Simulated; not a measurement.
Theory: DFT PBE, scalar-relativistic, plane waves, PAW. Several structures of Bi3S were relaxed, and the powder pattern of one of them was computed from 10° to 70° in 2θ (λ = 1.5406 Å; lines under 1 % are left out).

Cu Kα1 powder pattern (kinematic, no thermal factors).
2θ (°) (relative intensity): 11.10 (5), 22.30 (3), 23.95 (8), 26.47 (30), 32.95 (100), 33.72 (11), 34.13 (51), 35.99 (2), 41.15 (3), 45.51 (7), 48.74 (16), 49.03 (19), 54.49 (1), 55.28 (2), 56.58 (8), 58.09 (14), 60.35 (37), 60.84 (8), 63.48 (12), 68.88 (1), 69.12 (9)

Task: Which structure gives it?
A.

Space group Pm-3m (No. 221). a = 4.817 Å, b = 4.817 Å, c = 4.817 Å, α = 90.00°, β = 90.00°, γ = 90.00°
| atom | site | symmetry | x | y | z |
| --- | --- | --- | --- | --- | --- |
| Bi | 3c | 4/mm.m | 0.5000 | 0.0000 | 0.5000 |
| S | 1a | m-3m | 0.0000 | 0.0000 | 0.0000 |

B.

Space group P4/mmm (No. 123). a = 3.713 Å, b = 3.713 Å, c = 7.967 Å, α = 90.00°, β = 90.00°, γ = 90.00°
```tsv
atom	site	symmetry	x	y	z
Bi	2g	4mm	0.0000	0.0000	0.7163
Bi	1c	4/mmm	0.5000	0.5000	0.0000
S	1d	4/mmm	0.5000	0.5000	0.5000
```

C.

Space group P-6m2 (No. 187). a = 3.625 Å, b = 3.625 Å, c = 9.910 Å, α = 90.00°, β = 90.00°, γ = 120.00°
```json
{"atom": "Bi", "site": "1e", "symmetry": "-6m2", "x": "0.6667", "y": "0.3333", "z": "0.0000"}
{"atom": "Bi", "site": "2g", "symmetry": "3m.", "x": "0.0000", "y": "0.0000", "z": "0.7099"}
{"atom": "S", "site": "1f", "symmetry": "-6m2", "x": "0.6667", "y": "0.3333", "z": "0.5000"}
```

Result: B. Its strongest line, at 2θ = 32.95°, has d = λ/(2 sin θ) = 2.716 Å and is the (1 0 2) reflection of the conventional P4/mmm cell with a = 3.713 Å, c = 7.967 Å. The others have their strongest lines at 32.2° (A); 33.8° (C).

The cells needn't be stable.
